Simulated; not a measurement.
The numbers come from plane-wave PAW DFT: r2SCAN, no spin polarisation, 500 eV, 4×5×2 (shifted by 0.5, 0, 0 steps) k points, fermi-dirac occupations (width 0.0669 eV). Nothing was relaxed.

Computed maps in the lattice plane spanned by a (left to right, 4.21 Å, 13 points from zero) and b (bottom to top, 4.10 Å, 12 points from zero), 87° apart, at height 0.000 along c. The fields are smooth PAW ones with compensation charges, not the true ones near nuclei.

Valence density. Digits on a logarithmic scale: 0 up to 0.03 e/Å³, each further digit a factor of 1.6, 9 from 1.3 e/Å³ up:
```
8753223333468
6543223322346
4432233332234
3222345543222
2222457764322
2223468975322
2222457864322
2212345553222
3221233332223
4432122222334
7643223332356
9753233433468
```

ELF. Ten even steps from '0' (0.02) to '9' (1.00):
```
9995000000699
9993000000399
7630023210047
0000499995000
0001899999200
0001999999400
0001899999300
0000599997100
2100034431012
9961000000179
9993000000599
9995001100699
```

**Question.** The cell is CaHI. Which atoms lie within 0.2 Å of this plane, and where (fractions of a and b)?

**Answer.** H at (0.98, 0.97), H at (0.52, 0.50). The whole cell:
```yaml
crystal:
  lattice:
    - [4.21307, 0.09177, 0.07177]
    - [0.09177, 4.09882, 0.04405]
    - [0.14718, 0.09032, 8.81844]
  atoms:
    - { symbol: Ca, position: [0.00560, 0.48855, 0.14241] }
    - { symbol: Ca, position: [0.52766, 0.99013, 0.87063] }
    - { symbol: H, position: [0.98369, 0.96711, 0.00003] }
    - { symbol: H, position: [0.51601, 0.49681, 0.99867] }
    - { symbol: I, position: [0.00617, 0.50638, 0.67803] }
    - { symbol: I, position: [0.48121, 0.02548, 0.33651] }
```

Origin: a known structure type with other elements, at an estimated volume, so it need not be a known compound.

The run behind this (6 atoms in its input) needed 58 s (wall time) on one thread (processor not recorded). The program was a development build.
